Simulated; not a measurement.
AlGaP2 and its competing phases

Theory: DFT PBE, scalar-relativistic, plane waves, PAW. All cells share a 420 eV cutoff and Γ-centred k meshes spaced at most about 0.3 Å⁻¹ (about 0.25 or finer for metals, 2π included). No spin polarisation.

The zero of energy is the elements' standard structures at the same level; no fitted shifts are applied. The references include black phosphorus.

Temperature and zero-point effects are left out. The reference form of P is held partly by dispersion forces, which this level lacks.

The competitors are the elements and 3 reference phases of this chemical system (from databases or known types: AlGaP2, AlP, GaP), relaxed at the same level; other known phases may be missing.

The candidate was reached from: random cell.

```yaml
crystal:
  lattice:
    - [2.28411, 1.31873, 3.65295]
    - [-2.28411, 1.31873, 3.65295]
    - [0.00000, -2.63746, 3.65295]
  atoms:
    - { symbol: Al, position: [0.64695, 0.64695, 0.64695] }
    - { symbol: Ga, position: [0.39834, 0.39834, 0.39834] }
    - { symbol: P, position: [0.12796, 0.12796, 0.12796] }
    - { symbol: P, position: [0.90927, 0.90927, 0.90927] }
```

The lowest competing mixture at this composition:

| phase | space group | source | share of atoms | ΔE_f (eV/atom) |
| --- | --- | --- | --- | --- |
| AlP | F-43m (No. 216) | Materials Project | 0.5000 | -0.633 |
| GaP | F-43m (No. 216) | Materials Project | 0.5000 | -0.432 |

Problem. What are the hull's energy here, the candidate's formation energy and its margin?

Solution. The hull lies at -0.532 eV/atom, the weighted sum of the last column. The candidate has 0.353 eV/atom, which is 0.89 eV/atom above it (0.88 eV/atom from unrounded values). The candidate matches no cell in the subsets of the Crystallography Open Database and the Materials Project at hand. The margin is far too high for a likely synthesis. It holds P–P pairs (shortest 2.40 Å).
